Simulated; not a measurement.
Input

```yaml
crystal:
  lattice:
    - [2.8137407907, 0.0, 0.0]
    - [-1.4068703954, 2.4367710044, 0.0]
    - [0.0, 0.0, 4.8959559437]
  atoms:
    - { symbol: Pt, position: [0.3333333333, 0.6666666667, 0.25] }
    - { symbol: Pt, position: [0.6666666667, 0.3333333333, 0.75] }
hamiltonian:
  xc: blyp
  pseudopotentials:
    kind: paw
    paw:
      Pt: "pseudopotentials/Pt.paw"
basis:
  ecutwfc: 420
  fft_grid_basis: typed
kpoints:
  mp_grid: { grid: [21, 21, 11], shift: [0, 0, 0] }
magnetization:
  spin_polarized: false
scf:
  occupations: { method: fermi_dirac, width: 0.1 }
```

and its output:

```
Engine: dft, x86_64-unknown-linux-gnu
Pseudopotentials: kind: paw
Pseudopotential: Pt, paw, valence charge 18, recommended cutoff 420 eV (normal) 
Functional definition: BLYP
  parameter beta = 0.0042
  parameter a = 0.04918
  parameter b = 0.132
  parameter c = 0.2533
  parameter d = 0.349
  exchange = b88_x(beta = beta)
  correlation = lyp_c(a = a, b = b, c = c, d = d)
Crystal: 2 atoms, lattice volume = 33.569 Å³
Basis set: ecut = 420 eV, 665 PW (Γ), exchange–correlation on 40×40×72 points (8 copies of the dense FFT grid, shifted against one another)
Bands: 22, of which v1, the nominal top of the filled ones, is band 18 counted from 1 (17 counted from 0)
Symmetry: 24 space group operations
Space group: P63/mmc (ITA 194), of the structure as read, at distance tolerance 3.2e-5 Å
k-points: 288 of 4851
Non-local potential: Pt, projectors of the file, l = 0: 3, l = 1: 2, l = 2: 2, l = 3: 1
PAW form: soft (Blöchl's): semilocal exchange-correlation on the pseudo side does not see the compensation charge
PAW frozen core: Pt, regenerated for the run's functional, and the local potential with it (the file was generated under x = pbe(κ = 0.804, μ = 0.2195149727645171), c = pbe(β = 0.06672455060314922))
PAW one-centre angular grid: Pt, 590 points (default); XC on 64 Gauss nodes
Initial density: superposition of atomic densities (neutral atoms: chi_scale 0, normalization atom), corrected by the library's trained network
Initial wavefunctions: pseudopotential atomic-orbital guess
Functional: x = b88, c = lyp
SCF iter   1: F=—  HF=-25098.085412 eV  |F-HF|=—  |Δ(HF+E_count)|=         —  Δρ=1.06e-2  dr2=3.74e-2  ethr=1.77e-3  ⟨swp⟩=4.9  Hψ=24275  notcnv=0
SCF iter   2: F=—  HF=-25098.081722 eV  |F-HF|=—  |Δ(HF+E_count)|=   3.69e-3  Δρ=5.92e-3  dr2=1.13e-2  ethr=1.04e-4  ⟨swp⟩=1.0  Hψ=8640  notcnv=0
SCF iter   3: F=—  HF=-25098.080081 eV  |F-HF|=—  |Δ(HF+E_count)|=   1.64e-3  Δρ=1.12e-3  dr2=2.59e-4  ethr=3.13e-5  ⟨swp⟩=2.0  Hψ=8905  notcnv=0
SCF iter   4: F=—  HF=-25098.080166 eV  |F-HF|=—  |Δ(HF+E_count)|=   8.42e-5  Δρ=1.87e-4  dr2=1.01e-5  ethr=7.21e-7  ⟨swp⟩=2.4  Hψ=9805  notcnv=0
SCF iter   5: F=—  HF=-25098.080169 eV  |F-HF|=—  |Δ(HF+E_count)|=   3.43e-6  Δρ=5.58e-5  dr2=8.36e-7  ethr=2.80e-8  ⟨swp⟩=2.0  Hψ=9156  notcnv=0
SCF iter   6: F=-25098.080170 eV  HF=-25098.080170 eV  |F-HF|=2.41e-8  |Δ(HF+E_count)|=   6.27e-7  Δρ=1.16e-5  dr2=3.10e-8  ethr=2.78e-10  ⟨swp⟩=3.0  Hψ=14354  notcnv=0
SCF 1 converged in 6 iterations: F = -25098.080170 eV  dr2 = 3.10e-8
SCF converged after 6 iterations
Free energy (F): -25098.080170 eV
Harris-Foulkes:  -25098.080170 eV  (|F-HF|=2.41e-8)
Internal energy: -25097.957566 eV  (E = F + TS)
E sigma→0 (E₀):  -25098.018868 eV
Entropy (-TS):   -0.122604 eV (-61.302 meV/atom)
Fermi energy:    20.726263 eV
--- Per-component energies (eV) ---
  E_band       = -333.314807
  E_kinetic    = 1273.342335
  E_local      = -3216.082922  (includes V_loc(G=0)·N_el)
  E_nonlocal   = 397.266687
  E_hartree    = 1189.359347
  E_xc         = -514.734475
  E_vxc        = -593.173650  (∫ρ·V_xc dr)
  E_paw        = -18967.636045  (= ΣΔE_a)
  E_vpaw       = -573.385006  (= ΣTr[D̂ρ^β])
  E_aug_tail   = 0.000361  (compensation charges beyond the density's cutoff)
  E_ewald      = -5259.751778
  E_core_change = 0.278925  (= ΣΔE_core)
  E_smearing   = -0.122604  (= −TS)
  E_closure    = 0.000000  (closes the sum)
  Σ components = -25098.080170   (vs F -25098.080170, Δ=0.00e0)
```

Run time: the run behind this (2 atoms in its input) took 1.9 s on 2 threads (processor not recorded). The program was a development build.
